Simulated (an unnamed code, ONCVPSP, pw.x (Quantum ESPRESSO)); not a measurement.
What a changed setting does to a pw.x run (bcc H)

Potential: optimised norm-conserving Vanderbilt (ONCV), ONCVPSP 4.0.1.1 (patched build), LDA (Perdew-Wang 92); core none, reference 1s1; waves: 1s: rc 1.20 bohr, ncon 4, nbas 9, qcut 5.9 1/bohr, 2 projectors, debl 3.2 Ha; p scattering state at 0.38 Ha: rc 0.90 bohr, ncon 4, nbas 9, qcut 7.7 1/bohr, 2 projectors, debl 1.4 Ha; local part: polynomial inside 0.60 bohr (lpopt 5, dvloc0 -1 Ha); core correction: none.

The reference run (k-mesh 18³, cutoffs 45/180 Ry, Fermi–Dirac 0.01 Ry, mixing_beta 0.4, conv_thr 1e-9, no spin) gives -2.68 GPa at 2.974 Å³/atom, where all-electron LAPW gives -2.42 GPa. This run, with its own iteration cap, changes mixing_beta to 1.3, a wrong or extreme entry chosen on purpose.

```
&control
  calculation='scf', prefix='x', pseudo_dir='./', outdir='./tmp', tstress=.true., disk_io='none'
/
&system
  ibrav=0, nat=1, ntyp=1, ecutwfc=45, ecutrho=180, nbnd=7,
  occupations='smearing', smearing='fd', degauss=0.01
/
&electrons
  conv_thr=1e-09, mixing_beta=1.3, electron_maxstep=70
/
ATOMIC_SPECIES
H 1.0 H.UPF
CELL_PARAMETERS angstrom
  -0.90592795 0.90592795 0.90592795
  0.90592795 -0.90592795 0.90592795
  0.90592795 0.90592795 -0.90592795
ATOMIC_POSITIONS crystal
H 0.0000 0.0000 0.0000
K_POINTS automatic
18 18 18 0 0 0
```

```bash
pw.x < H.scf.in > H.scf.out
```

Problem. How does the run end?

Solution. It converges in 3 iterations; the free energy moves by +0.0 meV/atom and the pressure by +0.00 GPa. The result is that of the reference run.

```
Message from routine setup:
     using ibrav=0 with symmetry is DISCOURAGED, use correct ibrav instead
     lattice parameter (alat)  =       2.9652  a.u.
     unit-cell volume          =      20.0695 (a.u.)^3
     number of electrons       =         1.00
     number of Kohn-Sham states=            7
     kinetic-energy cutoff     =      45.0000  Ry
     charge density cutoff     =     180.0000  Ry
     scf convergence threshold =      1.0E-09
     Exchange-correlation= SLA  PW   NOGX NOGC
     number of k points=   195  Fermi-Dirac smearing, width (Ry)=  0.0100
     iteration #  1     ecut=    45.00 Ry     beta= 1.30
     total energy              =      -1.07075948 Ry
     estimated scf accuracy    <       0.00001391 Ry
     iteration #  2     ecut=    45.00 Ry     beta= 1.30
     total energy              =      -1.07075968 Ry
     estimated scf accuracy    <       0.00000120 Ry
     iteration #  3     ecut=    45.00 Ry     beta= 1.30
     the Fermi energy is     3.8086 ev
!    total energy              =      -1.07075968 Ry
     estimated scf accuracy    <          2.3E-11 Ry
     smearing contrib. (-TS)   =      -0.00043753 Ry
     The total energy is F=E-TS. E is the sum of the following terms:
     one-electron contribution =       0.63668501 Ry
     hartree contribution      =       0.01589474 Ry
     xc contribution           =      -0.66001413 Ry
     ewald contribution        =      -1.06288777 Ry
     convergence has been achieved in   3 iterations
          total   stress  (Ry/bohr**3)                   (kbar)     P=      -26.82
     Message from routine punch:
     Nothing written, as per user request (disk_io='none')
```

The run took about 1.1 s on one core of a shared host (Neoverse-V1, 32 threads, 247 GiB, load 10).

The version of Quantum ESPRESSO was 7.5.
